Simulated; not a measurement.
Input

```yaml
crystal:
  lattice:
    - [0.0, 2.4267328772, 2.4267328772]
    - [2.4267328772, 0.0, 2.4267328772]
    - [2.4267328772, 2.4267328772, 0.0]
  atoms:
    - { symbol: Co, position: [0.125, 0.125, 0.125] }
    - { symbol: Co, position: [0.875, 0.875, 0.875] }
hamiltonian:
  xc: r2scan
  pseudopotentials:
    kind: paw_fr
    paw:
      Co: "pseudopotentials/Co.paw"
basis:
  ecutwfc: 500
  fft_grid_basis: typed
kpoints:
  mp_grid: { grid: [11, 11, 11], shift: [0, 0, 0] }
magnetization:
  noncollinear: true
  spin_orbit: true
scf:
  occupations: { method: fermi_dirac, width: 0.1 }
output:
  write_density: true
  write_potential: true
  elf: true
  volumetric_format: npy
```

Terminal output

```
Engine: dft, x86_64-unknown-linux-gnu
Pseudopotentials: kind: paw_fr
Pseudopotential: Co, paw_fr, valence charge 17, recommended cutoff 500 eV (meta_gga) 
Functional definition: r2SCAN
  parameter k0 = 0.174
  parameter k1 = 0.065
  parameter a1 = 4.9479
  exchange = r2scan_x(k0 = k0, k1 = k1, a1 = a1)
  correlation = r2scan_c
non-collinear run that drives no moment, with spin-orbit: no starting moment large enough to seed its density (crystal.atoms[].spin), no starting occupations that ask for one, no magnetisation constraint and no magnetic field, so the semilocal B_xc is pinned to zero
Crystal: 2 atoms, lattice volume = 28.582 Å³
Basis set: ecut = 500 eV, 725 PW (Γ), exchange–correlation on 108×108×108 points (64 copies of the dense FFT grid, shifted against one another)
Bands: 42, of which v1, the nominal top of the filled ones, is band 34 counted from 1 (33 counted from 0)
Symmetry: 48 space group operations + 48 with time reversal
Magnetic group: BNS 227.129 (UNI 1631), of the structure as read, at distance tolerance 3.1e-5 Å
k-points: 56 of 1331
Projection manifold: j_resolved (fully-relativistic pseudo-atomic orbitals)
Non-local potential: Co, projectors of the file, l = 0: 3, l = 1: 4, l = 2: 6, l = 3: 2
PAW form: soft (Blöchl's): semilocal exchange-correlation on the pseudo side does not see the compensation charge
PAW frozen core: Co, regenerated for the run's functional (the file was generated under x = pbe(κ = 0.804, μ = 0.2195149727645171), c = pbe(β = 0.06672455060314922))
PAW one-centre angular grid: Co, 590 points (default); XC on 224 Gauss nodes
Initial density: superposition of atomic densities (chi_scale 0.1, normalization cell)
Initial wavefunctions: pseudopotential atomic-orbital guess
Functional: x = r2scan, c = r2scan; τ floored in thin density (d = 2e-4 eV/Å³)
SCF iter   1: F=—  HF=-10257.011073 eV  |F-HF|=—  |Δ(HF+E_count)|=         —  Δρ=7.07e-2  dr2=1.40e0  dr2_τ=1.51e-2  dr2_m=0.00e0 (ungated)  ethr=3.10e-3  |M|=0.00e0 ∫|m|=0.00e0 μB  |m|>n=0.0e0 m-floor=0.0e0 τ_xc=0.0e0  β_m=0.30  ⟨swp⟩=8.6  Hψ=5998  notcnv=0  defer=2
spin=Noncollinear: Kerker preconditioning applied to the charge; magnetization (m_x, m_y, m_z) channels mix plain (no charge-response kernel on spin).
SCF iter   2: F=—  HF=-10256.952029 eV  |F-HF|=—  |Δ(HF+E_count)|=   5.90e-2  Δρ=3.57e-2  dr2=4.51e-1  dr2_τ=4.77e-3  dr2_m=0.00e0 (ungated)  ethr=3.10e-3  |M|=0.00e0 ∫|m|=0.00e0 μB  |m|>n=0.0e0 m-floor=0.0e0 τ_xc=0.0e0  β_m=0.42  ⟨swp⟩=2.6  Hψ=1890  notcnv=0
SCF iter   3: F=—  HF=-10256.977956 eV  |F-HF|=—  |Δ(HF+E_count)|=   2.59e-2  Δρ=2.41e-2  dr2=2.25e-1  dr2_τ=1.70e-3  dr2_m=0.00e0 (ungated)  ethr=1.33e-3  |M|=0.00e0 ∫|m|=0.00e0 μB  |m|>n=0.0e0 m-floor=0.0e0 τ_xc=0.0e0  β_m=0.55  ⟨swp⟩=2.0  Hψ=1297  notcnv=0
SCF iter   4: F=—  HF=-10256.962855 eV  |F-HF|=—  |Δ(HF+E_count)|=   1.51e-2  Δρ=1.16e-2  dr2=1.97e-2  dr2_τ=1.24e-4  dr2_m=0.00e0 (ungated)  ethr=6.61e-4  |M|=0.00e0 ∫|m|=0.00e0 μB  |m|>n=0.0e0 m-floor=0.0e0 τ_xc=0.0e0  β_m=0.77  ⟨swp⟩=2.2  Hψ=1825  notcnv=0
SCF iter   5: F=—  HF=-10256.984743 eV  |F-HF|=—  |Δ(HF+E_count)|=   2.19e-2  Δρ=4.14e-3  dr2=2.96e-3  dr2_τ=4.18e-5  dr2_m=0.00e0 (ungated)  ethr=5.80e-5  |M|=0.00e0 ∫|m|=0.00e0 μB  |m|>n=0.0e0 m-floor=0.0e0 τ_xc=0.0e0  β_m=0.81  ⟨swp⟩=2.0  Hψ=2468  notcnv=0
SCF iter   6: F=—  HF=-10256.985896 eV  |F-HF|=—  |Δ(HF+E_count)|=   1.15e-3  Δρ=1.97e-3  dr2=6.36e-4  dr2_τ=2.93e-6  dr2_m=0.00e0 (ungated)  ethr=8.69e-6  |M|=0.00e0 ∫|m|=0.00e0 μB  |m|>n=0.0e0 m-floor=0.0e0 τ_xc=0.0e0  β_m=0.90  ⟨swp⟩=2.3  Hψ=2147  notcnv=0
SCF iter   7: F=—  HF=-10256.986207 eV  |F-HF|=—  |Δ(HF+E_count)|=   3.11e-4  Δρ=3.44e-4  dr2=3.26e-5  dr2_τ=3.27e-7  dr2_m=0.00e0 (ungated)  ethr=1.87e-6  |M|=0.00e0 ∫|m|=0.00e0 μB  |m|>n=0.0e0 m-floor=0.0e0 τ_xc=0.0e0  β_m=0.95  ⟨swp⟩=2.0  Hψ=1637  notcnv=0
SCF iter   8: F=—  HF=-10256.986272 eV  |F-HF|=—  |Δ(HF+E_count)|=   6.47e-5  Δρ=6.38e-5  dr2=4.95e-7  dr2_τ=1.13e-8  dr2_m=0.00e0 (ungated)  ethr=9.60e-8  |M|=0.00e0 ∫|m|=0.00e0 μB  |m|>n=0.0e0 m-floor=0.0e0 τ_xc=0.0e0  β_m=0.98  ⟨swp⟩=2.0  Hψ=1696  notcnv=0
SCF iter   9: F=-10256.986274 eV  HF=-10256.986274 eV  |F-HF|=1.48e-8  |Δ(HF+E_count)|=   1.98e-6  Δρ=1.17e-5  dr2=2.22e-8  dr2_τ=1.76e-10  dr2_m=0.00e0 (ungated)  ethr=2.94e-10  |M|=0.00e0 ∫|m|=0.00e0 μB  |m|>n=0.0e0 m-floor=0.0e0 τ_xc=0.0e0  ⟨swp⟩=5.5  Hψ=3876  notcnv=0
SCF 1 converged in 9 iterations: F = -10256.986274 eV  dr2 = 2.22e-8
SCF converged after 9 iterations
Magnetization: |M| = 0.0000 μB,  M = (+0.0000, +0.0000, +0.0000) μB
Absolute magnetization: 0.0000 μB (∫|m|)
  site 0: m = (+0.0000, +0.0000, +0.0000) μB, |m| = 0.0000 μB  (R = 0.87 Å)
  site 1: m = (+0.0000, +0.0000, +0.0000) μB, |m| = 0.0000 μB  (R = 0.87 Å)
Free energy (F): -10256.986274 eV
Harris-Foulkes:  -10256.986274 eV  (|F-HF|=1.48e-8)
Internal energy: -10256.857609 eV  (E = F + TS)
E sigma→0 (E₀):  -10256.921941 eV
Entropy (-TS):   -0.128665 eV (-64.333 meV/atom)
Fermi energy:    13.069660 eV
--- Per-component energies (eV) ---
  E_band       = -724.196600
  E_kinetic    = 916.466972
  E_local      = -7113.017303  (includes V_loc(G=0)·N_el)
  E_nonlocal   = 918.606667
  E_hartree    = 3006.523809
  E_xc         = -313.861104
  E_vxc        = -457.924405  (∫ρ·V_xc dr)
  E_paw        = -3052.194606  (= ΣΔE_a)
  E_vpaw       = -1030.832489  (= ΣTr[D̂ρ^β])
  E_aug_tail   = 0.000066  (compensation charges beyond the density's cutoff)
  E_vtau       = 29.470973  (kinetic-family band-sum trace: ∫τ·v_τ [+ j·A + Jᵃ·Aᵃ] dr)
  E_ewald      = -4618.791594
  E_core_change = -0.590515  (= ΣΔE_core)
  E_smearing   = -0.128665  (= −TS)
  E_closure    = 0.000000  (closes the sum)
  Σ components = -10256.986274   (vs F -10256.986274, Δ=0.00e0)
--- Band table (eV; the first three rows and the last of 56) ---
  k-point 0: bands = ["-85.7936", "-85.7936", "-85.5102", "-85.5102", "-48.9743", "-48.9743", "-48.5332", "-48.5332", "-47.1618", "-47.1618", "-47.1618", "-47.1618", "-46.6836", "-46.6836", "-46.6836", "-46.6836", "5.6241", "5.6241", "9.6918", "9.6918", "9.6918", "9.6918", "9.8737", "9.8737", "9.8737", "9.8737", "9.9471", "9.9471", "11.9283", "11.9283", "11.9283", "11.9283", "12.0093", "12.0093", "13.3438", "13.3438", "13.3438", "13.3438", "27.0361", "27.0361", "27.2115", "27.2115"]
  k-point 1: bands = ["-85.7892", "-85.7892", "-85.5144", "-85.5144", "-48.9697", "-48.9697", "-48.5431", "-48.5431", "-47.1663", "-47.1663", "-47.1498", "-47.1498", "-46.6914", "-46.6914", "-46.6792", "-46.6792", "5.7990", "5.7990", "9.5929", "9.5929", "9.6040", "9.6040", "9.9017", "9.9017", "10.0123", "10.0123", "10.0623", "10.0623", "11.8592", "11.8592", "11.9175", "11.9175", "11.9804", "11.9804", "13.3455", "13.3455", "13.3469", "13.3469", "24.3788", "24.3788", "26.0412", "26.0412"]
  k-point 2: bands = ["-85.7768", "-85.7768", "-85.5264", "-85.5264", "-48.9562", "-48.9562", "-48.5704", "-48.5704", "-47.1779", "-47.1779", "-47.1161", "-47.1161", "-46.7141", "-46.7141", "-46.6678", "-46.6678", "6.3102", "6.3102", "9.5093", "9.5093", "9.5262", "9.5262", "9.9474", "9.9474", "10.1824", "10.1824", "10.2358", "10.2358", "11.6425", "11.6425", "11.9187", "11.9187", "11.9578", "11.9578", "13.3428", "13.3428", "13.3462", "13.3462", "21.4580", "21.4580", "25.0454", "25.0454"]
  k-point 55: bands = ["-85.6639", "-85.6639", "-85.6374", "-85.6374", "-48.8208", "-48.8208", "-48.7678", "-48.7678", "-47.1938", "-47.1938", "-46.9309", "-46.9309", "-46.8652", "-46.8652", "-46.6384", "-46.6384", "8.9872", "8.9872", "9.0848", "9.0848", "10.2137", "10.2137", "10.2984", "10.2984", "10.6747", "10.6747", "10.9961", "10.9961", "11.2023", "11.2023", "11.4068", "11.4068", "13.5488", "13.5488", "13.6161", "13.6161", "15.0700", "15.0700", "15.6839", "15.6839", "15.9797", "15.9797"]
```

Launched by

```sh
dft run input.yaml --threads 1 --pin off --max-ram 3584MiB --backend cpu --events-out ev --progress --plain --runs-dir out
```

On 1 thread of Intel(R) Xeon(R) Platinum 8259CL CPU @ 2.50GHz (Skylake/Cascade Lake) (shared host) this took about 40 s of wall time and 39 s of CPU time.
